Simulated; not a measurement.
## Structure search for BeRe

All numbers below come from an electronic-structure code, DFT PBE, scalar-relativistic, plane waves, PAW. Settings: cutoff 420 eV, Γ-centred meshes spaced at most about 0.3 Å⁻¹, and about 0.25 Å⁻¹ or finer for metals (2π included), Gaussian smearing. No spin polarisation.

The zero of energy is the elements' standard structures at the same level; no fitted shifts are applied.

These are static total energies at zero pressure. Larger cells and other orderings weren't all tried, so the list isn't exhaustive. These runs have no spin–orbit coupling, which can matter for Re.

Invented guesses were relaxed alike, and ends that match in structure were merged. ΔE counts from the first row. Coordination counts all near atoms (those within 1.25 times the shortest distance at each site; a plus sign parts nearer from farther groups; a slash parts the counts of unlike sites). The ends were matched against large subsets of the Crystallography Open Database and the Materials Project, so a missing match doesn't prove that a structure is unreported.

| # | reached from | type and space group | atoms | Å³/atom | coordination | ΔE (meV/atom) | gap on mesh (eV) | in databases |
| --- | --- | --- | --- | --- | --- | --- | --- | --- |
| 1 | a relaxed cell, shaken at random and relaxed again | Cm (No. 8) | 8 | 11.4 | Be 7/1+7/1+8/3+6, Re 5+4/7+2/10/3+8 | 0 | 0.00 | no match |
| 2 | a relaxed cell, shaken at random and relaxed again | tetragonally distorted caesium chloride, P4/mmm (No. 123) | 2 | 11.5 | Be 10+4, Re 10+4 | 148 | 0.00 | no match |
| 3 | random cell | caesium chloride, Pm-3m (No. 221) | 2 | 11.4 | Be 8+6, Re 8+6 | 171 | 0.00 | no match |
| 4 | zinc blende type (F-43m) | zinc blende, F-43m (No. 216) | 2 | 15.1 | Be 4, Re 4 | 2024 | 0.00 | no match |

The lowest: Space group Cm (No. 8), monoclinic, a = 10.830 Å, b = 3.122 Å, c = 5.634 Å, β = 106.9°. Around Be on its first site lie 1 Be at 2.01 Å, 1 Be at 2.24 Å and 7 Re at 2.33–2.44 Å; Be on its second site has 1 Be at 2.15 Å and 6 Re at 2.24–2.31 Å; Be on its third site has 1 Be at 2.01 Å, 1 Be at 2.27 Å, 6 Re at 2.30–2.36 Å and 1 Re at 2.66 Å; Be on its fourth site is surrounded by 3 Be at 2.15–2.27 Å and 6 Re at 2.51–2.65 Å; Re on its first site has 6 Be at 2.24–2.39 Å, 2 Be at 2.58 Å, 4 Re at 2.78–2.93 Å and 4 Re at 3.11–3.12 Å; 3 more sites not described. Its energy over the elements is 0.00 eV/atom. The formation energy is too near zero to say whether this cell lies below the elements. An observed structure of this formula, if there is one, may be missing.

```xyz
8
Lattice="5.4151 -1.5612 0.0000 5.4151 1.5612 0.0000 -1.6422 0.0000 5.3891" Properties=species:S:1:pos:R:3 pbc="T T T"
Be    0.9544    0.0000    0.0557
Be    3.1432    0.0000    2.4216
Be    1.1225    0.0000    4.5642
Be    0.9955    0.0000    2.3000
Re    7.9465    0.0000    0.9355
Re    5.0181    0.0000    3.6935
Re    4.8347    0.0000    0.8494
Re    8.1473    0.0000    4.0421
```

The second: Space group P4/mmm (No. 123), tetragonal, a = 2.989 Å, c = 2.580 Å. Be has 8 Re at 2.48 Å, 2 Be at 2.58 Å and 4 Be at 2.99 Å; Re is surrounded by 8 Be at 2.48 Å, 2 Re at 2.58 Å and 4 Re at 2.99 Å. Counting all near atoms, the first has Be 7/1+7/1+8/3+6, Re 5+4/7+2/10/3+8 and the second has Be 10+4, Re 10+4. Shaken at random and relaxed again, row 3 falls into row 2, 23 meV/atom lower, so it is a saddle point or a shallow minimum. Cells without such a test can be saddle points.

```
Be Re
1.0
     2.98863    0.00000    0.00000
     0.00000    2.98863    0.00000
     0.00000    0.00000    2.57964
Be Re
1 1
Direct
  0.50000 0.50000 0.50000
  0.00000 0.00000 0.00000
```

Some structure types and database cells were kept out of the candidates from the start, so a known form may be missing.
